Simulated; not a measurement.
Here is an unrelaxed guess for YN.

```cif
data_structure
_symmetry_space_group_name_H-M 'P 1'
_symmetry_Int_Tables_number 1
_cell_length_a 4.5841
_cell_length_b 2.8441
_cell_length_c 4.9489
_cell_angle_alpha 90.000
_cell_angle_beta 90.000
_cell_angle_gamma 90.000
_cell_volume 64.52
loop_
_atom_site_label
_atom_site_type_symbol
_atom_site_fract_x
_atom_site_fract_y
_atom_site_fract_z
_atom_site_occupancy
Y1 Y 0.25000 0.50000 0.82243 1
Y2 Y 0.75000 0.50000 0.17757 1
N1 N 0.25000 0.00000 0.32738 1
N2 N 0.75000 0.00000 0.67262 1
```

All numbers below come from an electronic-structure code, DFT PBE, scalar-relativistic, plane waves, PAW. Settings: cutoff 420 eV, Γ-centred mesh 4×6×4 on the computed 4-atom cell, Gaussian smearing of 0.10 eV; no spin polarisation.

The zero of energy is the elements' standard structures at the same level (N₂ as a molecule); no fitted shifts are applied.

Task: Estimate its pressure, forces and energy as it stands.

Result: The pressure is -12.6 GPa (the mean over three directions, positive in compression), the largest force is 3.78 eV/Å, and the energy is +0.32 eV/atom against the elements. The shortest distance is 2.80 Å.

Task: Is it a good guess?

Result: A poor one: relaxing gains about 1.3 eV/atom (the start's value is from the coarse mesh, so the gain is rough) in 27 ionic steps and ends at −0.97 eV/atom on the finer mesh. The symmetry goes from Pmma (No. 51) to Cmmm (No. 65), and the primitive cell from 4 to 2 atoms. The volume per atom grows by 3.4 %, from 16.1 to 16.7 Å³. The shortest distance goes from 2.80 Å (Y–N) to 2.36 Å (Y–N). Conventional cell: a = 3.451 Å, b = 6.030 Å, c = 3.206 Å. Around Y lie 4 N at 2.36 Å; N is surrounded by 4 Y at 2.36 Å.

The last run used an 18×18×18 mesh for its 2-atom cell and Gaussian smearing of 0.10 eV. The relaxation can't lower the symmetry of the start, and the grade says only how near the guess is to its own end. Symmetry constrained the relaxation, so the result can be a saddle point.

Wall time of the runs with 2 to 4 atoms in the input, where recorded: PBE single point (3 runs), 2.4 to 10 s each; PBE cell relaxation (3 runs), 3.3 s to 1.9 min each. They ran on one thread of Arm Neoverse V1. Launch command: `dft run input.yaml --threads 1 --pin off --max-ram 2048MiB --backend cpu --events-out ev --progress --plain --runs-dir out`. Each time covers all that its run computed. The hosts were shared with other jobs. The program was a development build.
